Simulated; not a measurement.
Relaxing TiZn

Theory: DFT PBE, scalar-relativistic, plane waves, PAW. Cutoff 420 eV, Γ-centred k mesh, Gaussian smearing, no spin polarisation in the final step.

A relaxed cell is given with its space group left out.

```
CELL_PARAMETERS angstrom
1.40230 0.80962 4.70819
-1.40230 0.80962 4.70819
0.00000 -1.61923 4.70819
ATOMIC_POSITIONS crystal
Ti 0.00000 0.00000 0.00000
Zn 0.50000 0.50000 0.50000
```

The zero of energy is the elements' standard structures at the same level; no fitted shifts are applied.

Q: What space group does it have?

A: R-3m (No. 166). Conventional cell: a = 2.805 Å, c = 14.125 Å. Ti is coordinated by 6 Ti at 2.80 Å and 6 Zn at 2.86 Å; Zn has 6 Zn at 2.80 Å and 6 Ti at 2.86 Å.

Q: What is its formation energy per atom?

A: -0.04 eV/atom.

Q: Is it a metal?

A: Yes, bands cross the Fermi level on the 24×24×24 mesh.

The final run used a 24×24×24 mesh on its 2-atom cell and 0.10 eV smearing. For metals, differences of a few meV/atom aren't resolved. The cell came from a trial start, so TiZn may not exist in this structure.

Cost: 3 runs of about 3.7 core-minutes in all, on Arm Neoverse V2 (shared hosts).